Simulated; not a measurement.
## Charge transition levels of C started on a F site in rocksalt LiF

Supercell of 64 atoms (a = 8.015 Å, b = 8.015 Å, c = 8.015 Å, α = 90.00°, β = 90.00°, γ = 90.00°), the single k point (¼, ¼, ¼) without its symmetry partners, the program with PAW and plane waves, without spin–orbit coupling. Each charge state was relaxed with PBEsol; other functionals are single points on PBEsol atoms; where several starts ran, each row takes the lowest. The valence top and gap of the host come from its small cell on a dense mesh, with the band extrema sought between the mesh points, lined up by the mean potential. Energies hold the monopole and alignment terms (assumed dielectric constant 9.0) and put the Fermi level at the host's valence top.

PBEsol (host gap 9.05 eV):

```csv
charge,energy less that of q = +1 (eV),moment (μB),nearest atoms to the placed atom or the middle of the vacant sites (Å)
+1,0.000,2.0,"F 1.48, Li 2.09, Li 2.09, Li 2.19, Li 2.19, Li 2.37"
0,3.136,3.0,"Li 2.12, Li 2.12, Li 2.12, Li 2.12, Li 2.12, Li 2.12"
−1,9.315,2.0,"Li 2.02, Li 2.02, Li 2.03, Li 2.03, Li 2.03, Li 2.03"
−2,17.024,1.0,"Li 1.94, Li 1.94, Li 1.94, Li 1.94, Li 1.97, Li 1.97"
−3,25.816,0 (no spin),"Li 1.90, Li 1.90, Li 1.90, Li 1.90, Li 1.91, Li 1.91"
```

Problem. Where do the PBEsol transition levels lie? A level (q/q′) is [E(q′) − E(q)]/(q − q′).

Solution. Among the charges computed, from the valence top: (+1/0) at 3.14 eV; (0/−1) at 6.18 eV; (−1/−2) at 7.71 eV; (−2/−3) at 8.79 eV.

HSE06 (host gap 11.54 eV):

```
charge  energy less that of q = +1 (eV)  moment (μB)  nearest atoms to the placed atom or the middle of the vacant sites (Å)
    +1                            0.000          2.0                     F 1.48, Li 2.09, Li 2.09, Li 2.19, Li 2.19, Li 2.37
     0                            4.486          3.0                    Li 2.12, Li 2.12, Li 2.12, Li 2.12, Li 2.12, Li 2.12
    −1                           12.322          2.0                    Li 2.02, Li 2.02, Li 2.03, Li 2.03, Li 2.03, Li 2.03
    −2                           21.868          1.0                    Li 1.94, Li 1.94, Li 1.94, Li 1.94, Li 1.97, Li 1.97
    −3                           32.614  0 (no spin)                    Li 1.90, Li 1.90, Li 1.90, Li 1.90, Li 1.91, Li 1.91
```

Problem. Where do the HSE06 transition levels lie? A level (q/q′) is [E(q′) − E(q)]/(q − q′).

Solution. Among the charges computed, from the valence top: (+1/0) at 4.49 eV; (0/−1) at 7.84 eV; (−1/−2) at 9.55 eV; (−2/−3) at 10.75 eV.

Problem. By HSE06 the formation energies against the elements at the valence top are 6.80 eV (q = +1), 11.28 eV (q = 0), 19.12 eV (q = −1), 28.66 eV (q = −2), 39.41 eV (q = −3). Which of these states is stable with the Fermi level 8.65 eV above the valence top?

Solution. E(q) + q·E_F gives 15.45 eV (q = +1), 11.28 eV (q = 0), 10.47 eV (q = −1), 11.36 eV (q = −2), 13.46 eV (q = −3), so q = −1.

A level within a few tenths of an eV of an edge may be shallow, or near the edge only because that functional's gap is too small. A cell of this size at one k point can't place a shallow carrier.

Each state relaxed from few starts and may have missed a lower structure; the structure can change with the charge, also beyond the atoms listed.

The alignment term reaches 0.66 eV here, and the levels are uncertain by a good part of that.

Carbon on the fluorine site behaves as a deep, multiply charged centre, because its 2p shell lies above the F 2p valence band of the more electronegative host. The moments of 3.0, 2.0 and 1.0 from the neutral to the −2 state follow a p shell filling from p³ to p⁵. The wide separation between (+1/0) and (0/−1) in both functionals fits the half-filled shell of the neutral state, as the next electron must pair and gains less exchange. Li⁺ draws in from 2.12 to 1.90 Å as the carbon becomes more negative, which helps the lattice to hold the added charge.

The +1 state is chemically different: the F contact at 1.48 Å is long for a C–F single bond, and with the moment of 2.0 it suggests a CF⁻-like unit, isoelectronic with O₂ and with two unpaired π* electrons. With (+1/0) far below the conduction band and (0/−1) far above the valence band, this centre should supply neither free electrons nor free holes thermally.

Run times: 22 timed runs behind this took 0.3 s to 4 min of wall time each (median 21 s), on 2 to 8 threads of Arm Neoverse V2 (where recorded), plus one NVIDIA GB200 or GB300 GPU for 5 of the runs. Of these: PBEsol single point (6 runs), 0.3 to 11 s each on 7 to 8 threads, plus one NVIDIA GB300 GPU for 2 of the runs; PBEsol relaxation (4 runs, 64 atoms), 5.5 to 58 s each on 7 to 8 threads, plus one NVIDIA GB200 GPU for one of the runs; HSE06 single point (11 runs), 4.6 s to 4 min each on 2 to 8 threads, plus one NVIDIA GB200 or GB300 GPU for 2 of the runs. Launch command of the longest: `dft run in.yaml --threads 7 --pin off --max-ram 13300MiB --runs-dir r --events-out ev --progress --plain`. Each time covers all that its run computed. Some machines were shared, and the program was a development build.
